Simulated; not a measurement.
This input for YS in the CsCl-type structure was spoiled on purpose:

```yaml
crystal:
  lattice:
    - [3.4088832752, 0.0, 0.0]
    - [0.0, 3.4088832752, 0.0]
    - [0.0, 0.0, 3.4088832752]
  atoms:
    - { symbol: Yx, position: [0.0, 0.0, 0.0] }
    - { symbol: S, position: [0.5, 0.5, 0.5] }
basis:
  ecutwfc: 420
  ecutrho_ratio: 4
kpoints:
  mp_grid: { grid: [10, 10, 10] }
hamiltonian:
  xc: pbe
scf:
  occupations: { method: gaussian, width: 0.05 }
  max_iter: 75
output:
  forces: true
  stress: true
```

Launched as:
```sh
dft run input.yaml --threads 2 --pin off --max-ram 2662MiB --backend cpu --events-out ev --progress --plain --runs-dir out
```

Problem. What is wrong with it?

Solution. An unknown element. Against the sound input: crystal.atoms[0].symbol: "Y" → "Yx" (the cap on iterations is only a precaution).

What the program printed:

```
Error: YAML parse error: error: line 7 column 17: `Yx` is not an element symbol (H … Og, case-exact)
```

The input was refused before any iteration. Cost: 0.02 s on 2 threads of Arm Neoverse V2 (shared host), peak memory 0.02 GiB. The run before the change (PBE, 420 eV, 10×10×10 mesh) gave:

```tsv
run	P (GPa)	gap on the mesh (eV)	cell moment (μB)	largest force component (eV/Å)
sound	-0.1	metal	–	0.000
```

This is a trial structure; measured cells of the compound in the Crystallography Open Database are in space group Fm-3m (rock salt).

Of that run: The cell is a metal with an odd number of electrons, and spin polarisation wasn't tried.
